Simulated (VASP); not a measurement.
# ZnSe (Imm2) in VASP: band structure with LDA

Aim: the band structure of ZnSe with LDA.

Everything below comes from runs of VASP 6.6.1. Logs are shortened: lines on timing, memory, paths and dates and some standing lists are left out, and cuts for length are marked.

## (1) Starting point

Symmetry: Imm2, No. 44, orthorhombic system. The conventional cell has a = 3.896 Å, b = 4.006 Å, c = 5.666 Å, α = 90.00°, β = 90.00°, γ = 90.00°. Zn (site symmetry mm2) has 4 Se at 2.42 to 2.44 Å as nearest neighbours. Around Se (site symmetry mm2) lie 4 Zn at 2.42 to 2.44 Å.

The cell was built by a generator and isn't the measured one.

## (2) Band structure, LDA

The input, INCAR:

```
SYSTEM = ZnSe
PREC = Accurate
ENCUT = 520
EDIFF = 1E-6
ISMEAR = 0
SIGMA = 0.02
LREAL = .False.
LASPH = .True.
NELM = 80
ALGO = Normal
ISIF = 2
LWAVE = .False.
LCHARG = .False.
NBANDS = 26
```

The input, KPOINTS:

```
regular mesh
0
Gamma
  6 4 6
  0 0 0
```

The input, POSCAR:

```
ZnSe                                    
1.0
    4.0061577266      0.0000000000      0.0000000000
    0.0000000000      5.6655625900      0.0000000000
    0.0000000000      0.0000000000      3.8964628826
  Zn              Se            
     2     2
Direct
     1.0000000000000000    0.9976891586210094    1.0000000000000000
     0.5000000000000000    0.4976891586210094    0.5000000000000000
     0.0000000000000000    0.2523108413789906    0.5000000000000000
     0.5000000000000000    0.7523108413789906    0.0000000000000000
```

The input, KPOINTS_OPT:

```
path GXSYGZURTZ,YT,UX,SR
15
line-mode
reciprocal
 0.0000000000  0.0000000000  0.0000000000  G
 0.0000000000  0.0000000000  0.5000000000  X

 0.0000000000  0.0000000000  0.5000000000  X
 0.5000000000  0.0000000000  0.5000000000  S

 0.5000000000  0.0000000000  0.5000000000  S
 0.5000000000  0.0000000000  0.0000000000  Y

 0.5000000000  0.0000000000  0.0000000000  Y
 0.0000000000  0.0000000000  0.0000000000  G

 0.0000000000  0.0000000000  0.0000000000  G
 0.0000000000  0.5000000000  0.0000000000  Z

 0.0000000000  0.5000000000  0.0000000000  Z
 0.0000000000  0.5000000000  0.5000000000  U

 0.0000000000  0.5000000000  0.5000000000  U
 0.5000000000  0.5000000000  0.5000000000  R

 0.5000000000  0.5000000000  0.5000000000  R
 0.5000000000  0.5000000000  0.0000000000  T

 0.5000000000  0.5000000000  0.0000000000  T
 0.0000000000  0.5000000000  0.0000000000  Z

 0.5000000000  0.0000000000  0.0000000000  Y
 0.5000000000  0.5000000000  0.0000000000  T

 0.0000000000  0.5000000000  0.5000000000  U
 0.0000000000  0.0000000000  0.5000000000  X

 0.5000000000  0.0000000000  0.5000000000  S
 0.5000000000  0.5000000000  0.5000000000  R
```

Potentials or basis: VASP PAW LDA potentials, release 64 (Zn, Se).

On the command line:

```bash
> cat potpaw_LDA.64/Zn/POTCAR potpaw_LDA.64/Se/POTCAR > POTCAR
> mpirun -np 1 vasp_std > vasp.out
```

OUTCAR:

```text
SYSTEM = ZnSe
   PREC = Accurate
   ENCUT = 520
   EDIFF = 1E-6
   ISMEAR = 0
   LREAL = .False.
   LASPH = .True.
   NELM = 80
   ISIF = 2

 ion  position               nearest neighbor table
   1  0.000  0.998  0.000-   3 2.42   3 2.42   4 2.44   4 2.44
   2  0.500  0.498  0.500-   4 2.42   4 2.42   3 2.44   3 2.44
   3  0.000  0.252  0.500-   1 2.42   1 2.42   2 2.44   2 2.44
   4  0.500  0.752  0.000-   2 2.42   2 2.42   1 2.44   1 2.44

  LATTYP: Found a simple orthorhombic cell.
 ALAT       =     3.8964628826
 B/A-ratio  =     1.0281524160
 C/A-ratio  =     1.4540270909

  Lattice vectors:

 A1 = (   0.0000000000,   0.0000000000,   3.8964628826)
 A2 = (   4.0061577266,   0.0000000000,   0.0000000000)
 A3 = (   0.0000000000,   5.6655625900,   0.0000000000)

Analysis of symmetry for initial positions (statically):
=====================================================================
 Subroutine PRICEL returns following result:

  LATTYP: Found a body centered orthorhombic cell.
 ALAT       =     3.8964628826
 B/A-ratio  =     1.0281524160
 C/A-ratio  =     1.4540270909

  Lattice vectors:

 A1 = (  -2.0030788633,  -2.8327812950,  -1.9482314413)
 A2 = (   2.0030788633,  -2.8327812950,   1.9482314413)
 A3 = (  -2.0030788633,   2.8327812950,   1.9482314413)

   2 primitive cells build up your supercell.

 Routine SETGRP: Setting up the symmetry group for a
 simple orthorhombic supercell.

 Subroutine GETGRP returns: Found  4 space group operations
 (whereof  4 operations were pure point group operations)
 out of a pool of  8 trial point group operations.

The static configuration has the point symmetry C_2v.

Analysis of symmetry for dynamics (positions and initial velocities):
=====================================================================
 Subroutine PRICEL returns following result:

  LATTYP: Found a body centered orthorhombic cell.
 ALAT       =     3.8964628826
 B/A-ratio  =     1.0281524160
 C/A-ratio  =     1.4540270909

  Lattice vectors:

 A1 = (  -2.0030788633,  -2.8327812950,  -1.9482314413)
 A2 = (   2.0030788633,  -2.8327812950,   1.9482314413)
 A3 = (  -2.0030788633,   2.8327812950,   1.9482314413)

   2 primitive cells build up your supercell.

 Routine SETGRP: Setting up the symmetry group for a
 simple orthorhombic supercell.

 Subroutine GETGRP returns: Found  4 space group operations
 (whereof  4 operations were pure point group operations)
 out of a pool of  8 trial point group operations.

The dynamic configuration has the point symmetry C_2v.

 Subroutine INISYM returns: Found  4 space group operations
 (whereof  4 operations are pure point group operations),
 and found     2 'primitive' translations

----------------------------------------------------------------------------------------

                                     Primitive cell

  volume of cell :      44.2193

  direct lattice vectors                    reciprocal lattice vectors
    -2.003078863 -2.832781295 -1.948231441    -0.249615734 -0.176504978  0.000000000
     2.003078863 -2.832781295  1.948231441    -0.000000000 -0.176504978  0.256643020
    -2.003078863  2.832781295  1.948231441    -0.249615734  0.000000000  0.256643020

  length of vectors
     3.979017535  3.979017535  3.979017535     0.305715590  0.311479769  0.358013483

  position of ions in fractional coordinates (direct lattice)
     0.002310841  0.002310841  0.000000000
     0.747689159  0.247689159  0.500000000

  ion indices of the primitive-cell ions
   primitive index   ion index
                 1           1
                 2           4

----------------------------------------------------------------------------------------

 KPOINTS: regular mesh

Automatic generation of k-mesh.
 Grid dimensions read from file:
 generate k-points for:    6    4    6

 Generating k-lattice:

  Cartesian coordinates                     Fractional coordinates (reciprocal lattice)
     0.041602622  0.000000000  0.000000000     0.166666667  0.000000000  0.000000000
     0.000000000  0.044126244  0.000000000     0.000000000  0.250000000  0.000000000
     0.000000000  0.000000000  0.042773837     0.000000000  0.000000000  0.166666667

  Length of vectors
     0.041602622  0.044126244  0.042773837

  Shift w.r.t. Gamma in fractional coordinates (k-lattice)
     0.000000000  0.000000000  0.000000000

 Subroutine IBZKPT returns following result:
 ===========================================

 Found     48 irreducible k-points:

 Following reciprocal coordinates:
            Coordinates               Weight
  0.000000  0.000000  0.000000      1.000000
  0.166667  0.000000  0.000000      2.000000
  0.333333  0.000000  0.000000      2.000000
  0.500000  0.000000  0.000000      1.000000
  0.000000  0.250000  0.000000      2.000000
  0.166667  0.250000  0.000000      4.000000
[... 16 lines left out ...]
  0.333333  0.500000  0.166667      4.000000
  0.500000  0.500000  0.166667      2.000000
 [... further k-points ...]
   k-points           NKPTS =     48   k-points in BZ     NKDIM =     48   number of bands    NBANDS=     26
   number of dos      NEDOS =    301   number of ions     NIONS =      4
   total plane-waves  NPLWV =  37800
   dimension x,y,z NGX =    30 NGY =   42 NGZ =   30
   dimension x,y,z NGXF=    60 NGYF=   84 NGZF=   60
   ions per type =               2   2
   NGX,Y,Z   is equivalent  to a cutoff of  12.45, 12.32, 12.80 a.u.
   NGXF,Y,Z  is equivalent  to a cutoff of  24.90, 24.65, 25.60 a.u.
 SYSTEM =  ZnSe
   PREC   = accura    normal or accurate (medium, high low for compatibility)
   ISTART =      0    job   : 0-new  1-cont  2-samecut
   ICHARG =      2    charge: 1-file 2-atom 10-const
   ISPIN  =      1    spin polarized calculation?
   LNONCOLLINEAR =      F non collinear calculations
   LSORBIT =      F    spin-orbit coupling
   LASPH  =      T    aspherical Exc in radial PAW
   ENCUT  =  520.0 eV  38.22 Ry    6.18 a.u.   7.45 10.53  7.24*2*pi/ulx,y,z
   NELM   =     80;   NELMIN=  2; NELMDL= -5     # of ELM steps
   EDIFF  = 0.1E-05   stopping-criterion for ELM
   LREAL  =      F    real-space projection
   EDIFFG = 0.1E-04   stopping-criterion for IOM
   NSW    =      0    number of steps for IOM
   IBRION =     -1    ionic relax: 0-MD 1-quasi-New 2-CG
   NFREE  =      0    steps in history (QN), initial steepest desc. (CG)
   ISIF   =      2    stress and relaxation
   ISYM   =      2    0-nonsym 1-usesym 2-fastsym
   POTIM  = 0.5000    time-step for ionic-motion
   TEBEG  =    0.0;   TEEND  =   0.0 temperature during run
   PSTRESS=    0.0 pullay stress
   NELECT =      36.0000    total number of electrons
   NUPDOWN=      -1.0000    fix difference up-down
   EMIN   =  10.00;   EMAX   =-10.00  energy-range for DOS
   EFERMI =   0.00;   METHOD = LEGACY
   ISMEAR =     0;   SIGMA  =   0.02  broadening in eV -4-tet -1-fermi 0-gaus
   EFERMI_NEDOS =   21; number of points for ismear=-14 and -15
   IALGO  =     38    algorithm
   IMIX   =      4    mixing-type and parameters
     AMIX     =   0.40;   BMIX     =  1.00
     AMIX_MAG =   1.60;   BMIX_MAG =  1.00
  volume/ion in A,a.u.               =      22.11       149.20
  Fermi-wavevector in a.u.,A,eV,Ry     =   1.213282  2.292771 20.028503  1.472053
  Thomas-Fermi vector in A             =   2.348739
   LORBIT       =      0    0 simple, 1 ext, 2 COOP (PROOUT), +10 PAW based schemes
   GGA     = CA    functional components
   LHFCALC =     F    Hartree Fock is set to
   AEXX    =    0.0000 exact exchange contribution
   IVDW    =     0    specifies the selected vdW correction
   LEPSILON=     F    determine dielectric tensor
   LRPA    =     F    only Hartree local field effects (RPA)
 non-spin polarized calculation
 Gauss-broadening in eV      SIGMA  =   0.02
  energy-cutoff  :      520.00
  volume of cell :       88.44
 maximum number of plane-waves:      2417
 NGX is ok and might be reduce to    30
   NGX = 15   NGY = 21   NGZ = 15

 number of electron      36.0000016 magnetization

 Free energy of the ion-electron system (eV)
  ---------------------------------------------------
  ext. energy  EPLUGINS =         0.00000000
  ---------------------------------------------------
  free energy    TOTEN  =       -14.72260023 eV

  energy without entropy =      -14.72260023  energy(sigma->0) =      -14.72260023

 E-fermi :   1.9852     XC(G=0):  -9.8277

 val. band max:        1.8717529615   @ k =   0.0000   0.0000   0.0000
 cond. band min:       2.9423001498   @ k =   0.0000   0.0000   0.0000
 fundamental gap:      1.0705471884
 Fermi energy:         1.9851930593

 k-point     1 :       0.0000    0.0000    0.0000
  band No.  band energies     occupation
      1     -11.7106      2.00000
      2     -10.5943      2.00000
      3      -5.0250      2.00000
      4      -5.0247      2.00000
      5      -5.0107      2.00000
      6      -4.9993      2.00000
[... 18 lines left out ...]
     25      11.5292      0.00000
     26      12.4108      0.00000

 k-point     2 :       0.1667    0.0000    0.0000
  band No.  band energies     occupation
      1     -11.5882      2.00000
      2     -10.6002      2.00000
      3      -5.0208      2.00000
      4      -4.9995      2.00000
      5      -4.9948      2.00000
      6      -4.9569      2.00000
[... 18 lines left out ...]
     25      11.3429      0.00000
     26      11.9189      0.00000

 k-point     3 :       0.3333    0.0000    0.0000
  band No.  band energies     occupation
      1     -11.2722      2.00000
      2     -10.6747      2.00000
      3      -4.9658      2.00000
      4      -4.9522      2.00000
      5      -4.9466      2.00000
      6      -4.9196      2.00000
[... 18 lines left out ...]
     25      10.1308      0.00000
     26      10.3364      0.00000

 k-point     4 :       0.5000    0.0000    0.0000
  band No.  band energies     occupation
      1     -10.9109      2.00000
      2     -10.9109      2.00000
      3      -4.9198      2.00000
      4      -4.9198      2.00000
      5      -4.8941      2.00000
      6      -4.8941      2.00000
[... 18 lines left out ...]
     25       9.1318      0.00000
     26       9.1318      0.00000
[... 496 lines left out ...]
      1     -11.0468      2.00000
      2     -11.0468      2.00000
      3      -4.9481      2.00000
      4      -4.9481      2.00000
      5      -4.9167      2.00000
      6      -4.9167      2.00000
[... 18 lines left out ...]
     25       9.2762      0.00000
     26       9.2762      0.00000

 k-point    23 :       0.3333    0.5000    0.1667
  band No.  band energies     occupation
      1     -10.8943      2.00000
      2     -10.8943      2.00000
      3      -4.9223      2.00000
      4      -4.9223      2.00000
      5      -4.9051      2.00000
      6      -4.9051      2.00000
[... 18 lines left out ...]
     25       9.3236      0.00000
     26       9.3236      0.00000

 k-point    24 :       0.5000    0.5000    0.1667
  band No.  band energies     occupation
      1     -10.8130      2.00000
      2     -10.8130      2.00000
      3      -4.9210      2.00000
      4      -4.9210      2.00000
      5      -4.9006      2.00000
      6      -4.9006      2.00000
[... 18 lines left out ...]
     25      10.3071      0.00000
     26      10.3071      0.00000

 [... further k-points ...]

------------------------ aborting loop because EDIFF is reached ----------------------------------------

  FORCE on cell =-STRESS in cart. coord.  units (eV):
  Direction    XX          YY          ZZ          XY          YZ          ZX
  --------------------------------------------------------------------------------------
  -------------------------------------------------------------------------------------
  Total       -1.2705999     -0.9611257      0.0495266      0.0000000      0.0000000      0.0000000
  in kB      -23.0185404    -17.4120199      0.8972374      0.0000000      0.0000000      0.0000000
  external PRESSURE =     -13.1777743 kB  Pullay stress =       0.0000000 kB

 VOLUME and BASIS-vectors are now :
 -----------------------------------------------------------------------------
  energy-cutoff  :      520.00
  volume of cell :       88.44
      direct lattice vectors                 reciprocal lattice vectors
     4.006157727  0.000000000  0.000000000     0.249615734  0.000000000  0.000000000
     0.000000000  5.665562590  0.000000000     0.000000000  0.176504978  0.000000000
     0.000000000  0.000000000  3.896462883     0.000000000  0.000000000  0.256643020

 POSITION                                       TOTAL-FORCE (eV/Angst)
 -----------------------------------------------------------------------------------
      0.00000      5.65247      0.00000        -0.000000     -0.001558      0.000000
      2.00308      2.81969      1.94823        -0.000000     -0.001558      0.000000
      0.00000      1.42948      1.94823         0.000000      0.001558      0.000000
      2.00308      4.26226      0.00000        -0.000000      0.001558      0.000000
 -----------------------------------------------------------------------------------
    total drift:                                0.000000      0.001976      0.000002

  FREE ENERGIE OF THE ION-ELECTRON SYSTEM (eV)
  ---------------------------------------------------
  free  energy   TOTEN  =       -14.7226002342 eV

  energy  without entropy=      -14.7226002342  energy(sigma->0) =      -14.72260023
```

Run time: 98 s. Hardware: 1 thread of Intel Xeon 6975P-C (Granite Rapids), shared host; peak memory 0.27 GiB.

What came out:

- Free energy: -14.7226 eV
- Pressure: -1.3 GPa
- Band gap on the k mesh: 1.07 eV
- Band gap along the path: 1.07 eV

Stress tensor (GPa, compression positive):
```
-2.30  0.00  0.00
 0.00 -1.74  0.00
 0.00  0.00  0.09
```

Levels at the corners of the path, in eV from the valence-band top:
| point | band 14 | band 15 | band 16 | band 17 | band 18 | band 19 | band 20 | band 21 | band 22 | band 23 |
| --- | --- | --- | --- | --- | --- | --- | --- | --- | --- | --- |
| Γ | -2.51 | -2.21 | -0.17 | -0.15 | 0.00 | 1.07 | 2.61 | 3.38 | 5.42 | 5.60 |
| X | -4.42 | -2.81 | -2.81 | -1.12 | -1.12 | 3.86 | 3.86 | 6.13 | 6.13 | 6.45 |
| X | -4.42 | -2.81 | -2.81 | -1.12 | -1.12 | 3.86 | 3.86 | 6.13 | 6.13 | 6.45 |
| S | -5.03 | -2.45 | -2.45 | -2.42 | -2.42 | 2.61 | 2.61 | 3.17 | 3.17 | 10.56 |
| S | -5.03 | -2.45 | -2.45 | -2.42 | -2.42 | 2.61 | 2.61 | 3.17 | 3.17 | 10.56 |
| Y | -4.45 | -2.88 | -2.88 | -0.92 | -0.92 | 4.19 | 4.19 | 6.20 | 6.20 | 6.66 |
| Y | -4.45 | -2.88 | -2.88 | -0.92 | -0.92 | 4.19 | 4.19 | 6.20 | 6.20 | 6.66 |
| Γ | -2.51 | -2.21 | -0.17 | -0.15 | 0.00 | 1.07 | 2.61 | 3.38 | 5.42 | 5.60 |
| Γ | -2.51 | -2.21 | -0.17 | -0.15 | 0.00 | 1.07 | 2.61 | 3.38 | 5.42 | 5.60 |
| Z | -3.15 | -1.52 | -1.52 | -1.27 | -1.27 | 3.59 | 3.59 | 3.96 | 3.96 | 7.82 |
| Z | -3.15 | -1.52 | -1.52 | -1.27 | -1.27 | 3.59 | 3.59 | 3.96 | 3.96 | 7.82 |
| U | -5.55 | -1.08 | -1.08 | -1.07 | -1.07 | 2.21 | 2.21 | 6.07 | 6.07 | 6.12 |
| U | -5.55 | -1.08 | -1.08 | -1.07 | -1.07 | 2.21 | 2.21 | 6.07 | 6.07 | 6.12 |
| R | -4.97 | -3.04 | -3.04 | -2.93 | -2.93 | 5.17 | 5.17 | 5.41 | 5.41 | 6.65 |
| R | -4.97 | -3.04 | -3.04 | -2.93 | -2.93 | 5.17 | 5.17 | 5.41 | 5.41 | 6.65 |
| T | -5.61 | -1.06 | -1.06 | -0.88 | -0.88 | 2.41 | 2.41 | 6.17 | 6.17 | 6.35 |
| T | -5.61 | -1.06 | -1.06 | -0.88 | -0.88 | 2.41 | 2.41 | 6.17 | 6.17 | 6.35 |
| Z | -3.15 | -1.52 | -1.52 | -1.27 | -1.27 | 3.59 | 3.59 | 3.96 | 3.96 | 7.82 |
| Y | -4.45 | -2.88 | -2.88 | -0.92 | -0.92 | 4.19 | 4.19 | 6.20 | 6.20 | 6.66 |
| T | -5.61 | -1.06 | -1.06 | -0.88 | -0.88 | 2.41 | 2.41 | 6.17 | 6.17 | 6.35 |
| U | -5.55 | -1.08 | -1.08 | -1.07 | -1.07 | 2.21 | 2.21 | 6.07 | 6.07 | 6.12 |
| X | -4.42 | -2.81 | -2.81 | -1.12 | -1.12 | 3.86 | 3.86 | 6.13 | 6.13 | 6.45 |
| S | -5.03 | -2.45 | -2.45 | -2.42 | -2.42 | 2.61 | 2.61 | 3.17 | 3.17 | 10.56 |
| R | -4.97 | -3.04 | -3.04 | -2.93 | -2.93 | 5.17 | 5.17 | 5.41 | 5.41 | 6.65 |
